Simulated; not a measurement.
The computed numbers are results of PBE, scalar-relativistic (no spin polarisation) in a plane-wave PAW code at 420 eV, Γ-centred 10×10×10 mesh, 0.05 eV Gaussian smearing; PAW files: the program's generated set soft_2.

The calculation on YX, where X is one element, gave:

```
Space group                                           : Fm-3m (No. 225)
Conventional cell                                     : a = 6.202 Å, b = 6.202 Å, c = 6.202 Å, α = 90.00°, β = 90.00°, γ = 90.00°
Volume                                                : 29.82 Å³/atom
Band gap                                              : zero (metallic)
Density of states at the Fermi level                  : 0.13 states/(eV·atom)
Bader charges                                         : Y 1.63; X -1.63 e
Formation energy from the elements (0 K, uncorrected) : -1.18 eV/atom
Bulk modulus (Birch–Murnaghan)                        : 60 GPa
Pressure derivative B0′                               : 4.1
```

Sites: Y on 4b, X on 4a.

Q: Which element is X?
A. Sb
B. Te
C. Sn
D. In

A: A. X is Sb, so the compound is YSb.

The start was a prototype's sites filled with these elements; the Crystallography Open Database holds the compound in this structure.

No spin–orbit coupling, a notable omission for heavy elements.

Run times: 8 of the runs behind this (PBE single point; inputs of 2 atoms) took 1.3 to 10 s of wall time each (median 1.6 s), on 2 threads of Arm Neoverse V1. Launch command: `dft run input.yaml --threads 2 --pin off --max-ram 2662MiB --backend cpu --events-out ev --progress --plain --runs-dir out`. The hosts were shared, so the times are rough. The program was a development build.
